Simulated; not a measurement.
The numbers come from plane-wave PAW DFT: PBE, no spin polarisation, 420 eV, 5×5×5 Γ-centred k points, fermi-dirac occupations (width 0.1 eV). Nothing was relaxed.

Computed maps in the lattice plane spanned by a (left to right, 8.03 Å, 24 points from zero) and b (bottom to top, 8.03 Å, 24 points from zero), 60° apart, at height 0.250 along c. The fields are smooth PAW ones with compensation charges, not the true ones near nuclei.

Valence density. Digits on a logarithmic scale: 0 up to 0.03 e/Å³, each further digit a factor of 1.6, 9 from 1.3 e/Å³ up:
```
334567887643113467887654
434568999864322468999865
433468999986422468999986
533357999997532357999997
642246899998642246899998
642224689998642124689998
642112467887642112467887
542101245666542101245666
432100123444432111123444
221000001223322222222223
111122221111122344443221
000245554200013456665431
100257887520013467887643
210258999852012468999864
421258999985212468999986
531147998997411357999997
642025899998520246899998
642102589998520124689998
642100257887520012467887
542100024555420001245666
432211101222210111223455
433222221100011222223344
333344443210012344443333
334456665421012456665443
```

ELF. Ten even steps from '0' (0.01) to '9' (0.98):
```
223566667885005887666653
212565545677202776545565
411465411467611676411456
621266519156730376519156
641146641146750057641146
761016765456762026765456
773003777666762002676667
874000478877752000257778
863000036887630000003678
530000000355210022200125
100002200001001356653100
000046764000002677777620
100168888620015776666775
500278888872005876545678
830068833886003886411468
860048830388400687519157
773006883388600377641146
774002788888720047765456
663000268888620003666556
641000004676400000146666
421000000021000000012455
211113430000000343111123
211246776300003677642112
222466778851015887766422
```

Question: The cell is RbCrI₃. Which atoms lie within 0.2 Å of this plane, and where (fractions of a and b)?

Answer: Rb at (0.33, 0.33), I at (0.34, 0.83), I at (0.83, 0.34), I at (0.83, 0.83). The whole cell:
```
Rb I Cr
1.0
     4.01539    6.95485    0.00000
    -4.01539    6.95485    0.00000
     0.00000    0.00000    6.69626
Rb I Cr
2 6 2
Direct
  0.33330 0.33340 0.25000
  0.66660 0.66670 0.75000
  0.16900 0.66200 0.75000
  0.33800 0.83100 0.25000
  0.16900 0.16900 0.75000
  0.83100 0.33800 0.25000
  0.66200 0.16900 0.75000
  0.83100 0.83100 0.25000
  0.00000 0.00000 0.00000
  0.00000 0.00000 0.50000
```

Origin: a known structure type with other elements, at an estimated volume, so it need not be a known compound. Caveats: no spin polarisation, so a magnetic state may lie lower.

Time and hardware: the run behind this (10 atoms in its input) took 2.5 min on one thread (processor not recorded). The program was a development build.
